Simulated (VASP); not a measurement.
A run of VASP 6.6.1:

File INCAR:

```
PREC = Accurate
ENCUT = 520
EDIFF = 1E-6
ISMEAR = 0
SIGMA = 0.02
LREAL = False
LASPH = True
NELM = 100
ALGO = Normal
ISIF = 2
LWAVE = False
LCHARG = False
LDIPOL = True
IDIPOL = 3
DIPOL = 0.5 0.5 0.500
GGA = PE
IVDW = 12
NBANDS = 18
```

File KPOINTS:

```
Automatic mesh
0
Gamma
  9 9 1
```

The input POSCAR:

```
HfS2
1.0
    3.6183550883      0.0000000000      0.0000000000
   -1.8091775442      3.1335874264      0.0000000000
    0.0000000000      0.0000000000     32.0000000000
Hf S
1 2
Direct
    0.0000000000      0.0000000000      0.5000000000
    0.3333333333      0.6666666667      0.5454830259
    0.6666666667      0.3333333333      0.4545169741
```

Potentials or basis: VASP PAW PBE potentials, release 64 (Hf_pv, S).

Run with:

```bash
$ cat potpaw_PBE.64/Hf_pv/POTCAR potpaw_PBE.64/S/POTCAR > POTCAR
$ mpirun -np 1 vasp_std > vasp.out
```

Hardware: 1 thread of Intel(R) Xeon(R) Platinum 8559C (Emerald Rapids) (shared host).

Problem. How long does it take, and how much memory?

Solution. Wall time 2.5 min on 1 thread of Intel(R) Xeon(R) Platinum 8559C (Emerald Rapids), with other jobs on the host, peak memory 0.46 GiB. Counts: scf iterations 22, k points 12.
